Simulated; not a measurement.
The calculation used DFT PBE, scalar-relativistic, plane waves, PAW. All cells share a 420 eV cutoff and Γ-centred k meshes spaced at most about 0.3 Å⁻¹ (about 0.25 or finer for metals, 2π included). No spin polarisation.

Each guess is relaxed in cell and atoms at zero pressure, on a coarse mesh first where it starts far from rest and then on a converged one. The steps can't lower the symmetry of the start, but it can rise. Energies are static (0 K, no zero-point motion).

Two unrelaxed guesses for Ge5P:

A.

```xyz
6
Lattice="5.6438 0.0000 0.0000 -2.8219 4.8876 0.0000 0.0000 0.0000 4.5428" Properties=species:S:1:pos:R:3 pbc="T T T"
Ge    0.0000    3.2584    0.0000
Ge    2.8219    1.6292    0.0000
Ge    2.8219    0.0000    2.2714
Ge    1.4109    2.4438    2.2714
Ge   -1.4109    2.4438    2.2714
P     0.0000    0.0000    0.0000
```

B.

```xyz
6
Lattice="-3.0961 3.0961 3.4070 3.0961 -3.0961 3.4070 3.0961 3.0961 -3.4070" Properties=species:S:1:pos:R:3 pbc="T T T"
Ge    1.4646    1.4646    3.4070
Ge    1.6315    1.6315    0.0000
Ge   -1.4646    1.4646    3.4070
Ge    1.4646   -1.4646    3.4070
Ge    0.0000    0.0000    3.4070
P     0.0000    0.0000    0.0000
```

Question: Which guess leads to the lower structure, and by how much?

Answer: B ends lower, by 112 meV/atom. A: P6/mmm at 20.9 Å³/atom → P6/mmm at 20.5 Å³/atom; B: I4/mmm at 21.8 Å³/atom → I4/mmm at 23.1 Å³/atom. Counting Ge atoms around P (those within 1.25 times the shortest such distance or 1.15 times the sum of covalent radii, 1.27 where that leaves under three; a plus sign parts nearer from farther groups; the shortest distance is added where it exceeds 1.18 times the sum of covalent radii), the end of A has P 6+12 from 3.0 Å and the end of B has P 6. The end of A holds Ge–Ge nets (shortest 2.61 Å); the end of B holds Ge–Ge bonds in all directions (shortest 2.60 Å). End of A. Conventional cell: a = 5.226 Å, c = 5.212 Å. Ge on a site of symmetry -6m2 has 9 Ge at 3.01–3.02 Å and 3 P at 3.02 Å; around Ge on a site of symmetry mmm lie 4 Ge at 2.61 Å and 4 Ge at 3.01 Å; P has 6 Ge at 3.02 Å and 12 Ge at 3.69 Å. End of B. Conventional cell: a = 7.306 Å, c = 5.201 Å. Around Ge on a site of symmetry m2m lie 1 P at 2.51 Å and 3 Ge at 2.60–2.65 Å; Ge on a site of symmetry 4/mmm is surrounded by 2 P at 2.60 Å and 4 Ge at 2.65 Å; P is surrounded by 6 Ge at 2.51–2.60 Å.

Ends held by symmetry can be saddle points. Neither end is the lowest form computed: that has space group P-6m2 (No. 187) and lies 199 meV/atom below the better end. Even the lowest of the cells shown lies +0.47 eV/atom against the elements. Some candidate types were left out of the draw beforehand, so a known form may be missing.
